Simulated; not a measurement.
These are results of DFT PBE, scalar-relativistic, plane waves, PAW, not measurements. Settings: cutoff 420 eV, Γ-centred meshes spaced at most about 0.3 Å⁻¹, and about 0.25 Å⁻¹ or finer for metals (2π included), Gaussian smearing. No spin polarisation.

Each guess is relaxed in cell and atoms at zero pressure, on a coarse mesh first where it starts far from rest and then on a converged one. The steps can't lower the symmetry of the start, but it can rise. Energies are static (0 K, no zero-point motion).

Two unrelaxed guesses for GeSb3Te:

A.

```xyz
5
Lattice="4.9876 0.0000 0.0000 0.0000 4.9876 0.0000 0.0000 0.0000 4.9876" Properties=species:S:1:pos:R:3 pbc="T T T"
Ge    0.0000    0.0000    0.0000
Sb    2.4938    0.0000    0.0000
Sb    0.0000    2.4938    0.0000
Sb    0.0000    0.0000    2.4938
Te    2.4938    2.4938    2.4938
```

B.

```xyz
5
Lattice="4.7669 0.0000 0.0000 0.0000 4.7669 0.0000 0.0000 0.0000 6.0318" Properties=species:S:1:pos:R:3 pbc="T T T"
Ge    2.3835    2.3835    3.9931
Sb    2.3835    2.3835    0.6388
Sb    0.0000    2.3835    3.0159
Sb    2.3835    0.0000    3.0159
Te    0.0000    0.0000    0.0000
```

Question: Which guess leads to the lower structure, and by how much?

Answer: B ends lower, by 0.42 eV/atom. A: Pm-3m at 24.8 Å³/atom → Pm-3m (antiperovskite type) at 30.8 Å³/atom; B: P4mm at 27.4 Å³/atom → P4mm at 29.6 Å³/atom. Counting all near atoms (for each partner element, those within 1.25 times its shortest distance or 1.15 times the sum of covalent radii, where it is the nearest in units of that sum or under 1.3; a plus sign parts groups by distance over the sum of covalent radii; the shortest distance is added where it exceeds 1.18 times the sum of covalent radii; a slash parts the counts of unlike sites), the end of A has Ge 6, Sb 2, Te 12 from 3.8 Å and the end of B has Ge 5, Sb 5/6+2, Te 4. End of A. Conventional cell: a = 5.362 Å. Ge is surrounded by 6 Sb at 2.68 Å; around Sb lie 2 Ge at 2.68 Å, 4 Te at 3.79 Å and 8 Sb at 3.79 Å; Te is surrounded by 12 Sb at 3.79 Å. End of B. Conventional cell: a = 4.333 Å, c = 7.894 Å. Around Ge lie 5 Sb at 2.95–2.96 Å and 4 Te at 3.71 Å; around Sb on a site of symmetry 4mm lie 1 Ge at 2.96 Å, 4 Te at 3.18 Å and 4 Sb at 3.65 Å; Te is surrounded by 4 Sb at 3.18 Å and 4 Ge at 3.71 Å; 1 more site not described.

Ends held by symmetry can be saddle points. Even the lowest of the cells shown lies +0.20 eV/atom against the elements. No dispersion correction is applied, so the spacing and binding between layers, chains or molecules are poorly described (P4mm), and this can change margins and order among such cells. Spin–orbit coupling, which can matter for Sb and Te, is left out. Some candidate types were left out of the draw beforehand, so a known form may be missing.
